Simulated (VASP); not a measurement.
# ZrSe2 in VASP: a PBE single point

Aim: gap, levels, forces and stress of ZrSe2 in the CdI2 structure, under +5.0 % biaxial strain in x and y, free along z at fixed geometry. Runs: PBE. The results are then set beside those of the unnamed code for the same cell.

Code: VASP 6.6.1. PAW datasets, plane waves. (Simulation; spin polarisation is off.)

**1. The structure to begin with**

The cell comes from an earlier relaxation with r2SCAN+rVV10 in another program, then strained, with the atoms relaxed again.

The symmetry is P-3m1 (No. 164, trigonal); a = 3.978 Å, c = 6.026 Å in the conventional setting, 27.52 Å³ an atom. Near Zr stand 6 Se at 2.73 Å; near Se stand 3 Zr at 2.73 Å.

The structure in full:

```cif
data_structure
_symmetry_space_group_name_H-M 'P-3m1'
_symmetry_Int_Tables_number 164
_cell_length_a 3.9775
_cell_length_b 3.9775
_cell_length_c 6.0256
_cell_angle_alpha 90.000
_cell_angle_beta 90.000
_cell_angle_gamma 120.000
_cell_volume 82.56
loop_
_atom_site_label
_atom_site_type_symbol
_atom_site_symmetry_multiplicity
_atom_site_Wyckoff_symbol
_atom_site_fract_x
_atom_site_fract_y
_atom_site_fract_z
_atom_site_occupancy
Zr1 Zr 1 a 0.00000 0.00000 0.00000 1
Se1 Se 2 d 0.33333 0.66667 0.24558 1
```

**2. PBE at this geometry**

INCAR

```
ENCUT = 520.000000
SIGMA = 0.020000
EDIFF = 1.00e-07
GGA = PE
PREC = Accurate
IBRION = -1
ISIF = 2
ISMEAR = -1
NBANDS = 19
NELM = 120
NSW = 0
LASPH = .TRUE.
LCHARG = .TRUE.
LELF = .TRUE.
LWAVE = .FALSE.
LREAL = .FALSE.
```

KPOINTS

```
KPOINTS created by Atomic Simulation Environment
0
Gamma
12 12 4
0 0 0
```

KPOINTS_OPT

```
special points
7
Reciprocal
0.0000000000 0.0000000000 0.0000000000 1
0.5000000000 0.0000000000 0.0000000000 1
0.3333333333 0.3333333333 0.0000000000 1
0.0000000000 0.0000000000 0.5000000000 1
0.5000000000 0.0000000000 0.5000000000 1
0.3333333333 0.3333333333 0.5000000000 1
0.0000000000 0.5000000000 0.5000000000 1
```

POSCAR

```
Zr Se
 1.0000000000000000
     3.9775179710028081    0.0000000000000000    0.0000000000000000
    -1.9887589855014041    3.4446316068975680    0.0000000000000000
     0.0000000000000000    0.0000000000000000    6.0255613389000002
 Zr  Se
   1   2
Cartesian
 -0.0000000000000000  0.0000000000000000  0.0000000000000000
  0.0000000000000001  2.2964210712650450  1.4797757994487950
  1.9887589855014043  1.1482105356325225  4.5457855394512050
```

Potentials: the recommended PBE PAW datasets, 24 valence electrons in the neutral cell.

Launch:

```bash
$ mpirun -np 1 vasp_std
```

Q: Predict the outcome of this session. Wanted: for each run, gap; pressure; largest force; the unnamed code: gap; the unnamed code: pressure; the unnamed code: force.

**Answer**, as computed:

| level | gap (eV) | pressure (GPa) | largest force (eV/Å) | unnamed code: gap (eV) | unnamed code: pressure (GPa) | unnamed code: force (eV/Å) |
| --- | --- | --- | --- | --- | --- | --- |
| PBE | 0.45 | -2.12 | 0.093 | 0.45 | -2.20 | 0.080 |

What this shows: Forces up to 0.09 eV/Å (PBE) show atoms off their equilibrium places at that level. The two programs agree on the gap within 0.01 eV. Each program uses its own PAW datasets and cutoff. VASP's cell holds 24 valence electrons and the unnamed code's 44.

Time and hardware: the PBE single point behind this (3 atoms in its input) took 2.6 min of wall time on one MPI rank of Intel Xeon Platinum 8488C. The host was shared with other jobs.
